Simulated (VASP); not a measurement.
# SrO: transport in the constant relaxation-time approximation, by functional and spin-orbit coupling

SrO, Fm-3m (no. 225), 2 atoms in the cell.

| Functional | Spin-orbit coupling | Variation | Dense mesh (KPOINTS_ELPH) | Electron mobility at 300 K (cm^2/(V s)) | Hole mobility at 300 K (cm^2/(V s)) | Electrons less holes for that mobility (10^18 cm^-3) | Holes less electrons for that mobility (10^18 cm^-3) | Seebeck coefficient under electron doping at 300 K (uV/K) | Time (s) |
|---|---|---|---|---|---|---|---|---|---|
| PBE | no | as recommended | 36 × 36 × 36 | 42 | 14 | 10.00 | 10.00 | -304 | 111 |
| PBEsol | no | as recommended | 36 × 36 × 36 | 43 | 14 | 10.00 | 10.00 | -302 | 109 |
| LDA | no | as recommended | 36 × 36 × 36 | 43 | 14 | 10.00 | 10.00 | -301 | 130 |
| r2SCAN | no | as recommended | 36 × 36 × 36 | 42 | 13 | 10.00 | 10.00 | -303 | 326 |
| PBE | no | the mesh of the spin-orbit run | 25 × 25 × 25 | 50 | 14 | 10.00 | 10.00 | -295 | 46 |
| PBE | no | range of temperatures, another relaxation time | 36 × 36 × 36 | 419 | 138 | 10.00 | 10.00 | -304 | 119 |
| PBE | no | linear energy grid | 36 × 36 × 36 | 42 | 14 | 10.00 | 10.00 | -304 | 107 |
| PBE | no | carriers typed another way | 36 × 36 × 36 | 41 | 14 | 29.58 | 29.58 | -218 | 100 |
| PBE | yes | spin-orbit coupling on | 25 × 25 × 25 | 50 | 13 | 10.00 | 10.00 | -295 | 208 |

Limits: Conductivity, mobility and heat conductivity scale with the typed relaxation time, here the same at all temperatures, so the change of scattering with temperature is missing; convergence in the dense mesh isn't shown: a finer one can change the values by tens of percent, and electrons in a sharp valley severalfold; row 7: on the linear energy grid this version miscounts the few carriers of a semiconductor, so its mobilities here are the conductivity over the typed density.

## Input of the first row

INCAR:
```
PREC = Accurate
ENCUT = 520
EDIFF = 1E-8
LREAL = False
LASPH = True
LWAVE = False
LCHARG = False
ALGO = Normal
NELM = 100
ISMEAR = 0
SIGMA = 0.01
EFERMI = MIDGAP
GGA = PE
ELPH_MODE = TRANSPORT
ELPH_SCATTERING_APPROX = CRTA
TRANSPORT_RELAXATION_TIME = 1E-14
ELPH_ISMEAR = -24
ELPH_SELFEN_TEMPS = 200 300 400 600 800
ELPH_SELFEN_CARRIER_DEN = -1e21 -1e20 -1e19 1e19 1e20 1e21
TRANSPORT_NEDOS = 2001
ELPH_FERMI_NEDOS = 2001
KPAR = 4
```

KPOINTS:
```
k-points
0
Gamma
  7 7 7
```

KPOINTS_ELPH:
```
Automatic mesh
0
Gamma
  36 36 36
  0 0 0
```

POSCAR:
```
SrO
1.0
    0.0000000000      2.5663000000      2.5663000000
    2.5663000000      0.0000000000      2.5663000000
    2.5663000000      2.5663000000      0.0000000000
Sr O
1 1
Direct
    0.5000000000      0.5000000000      0.5000000000
    0.0000000000      0.0000000000      0.0000000000
```

Commands:
```
cat potpaw_PBE.64/Sr_sv/POTCAR potpaw_PBE.64/O/POTCAR > POTCAR
mpirun -np 4 vasp_std > vasp.out
```

Changes of the last row against the first:
```
+ LSORBIT = True
+ GGA_COMPAT = False
+ MAGMOM = 6*0
- mpirun -np 4 vasp_std > vasp.out
+ mpirun -np 4 vasp_ncl > vasp.out
(KPOINTS_ELPH)
-  36 36 36
+  25 25 25
```

VASP 6.6.1 took 111 s on 4 cores (Intel Xeon Platinum 8488C (Sapphire Rapids)), a shared host.
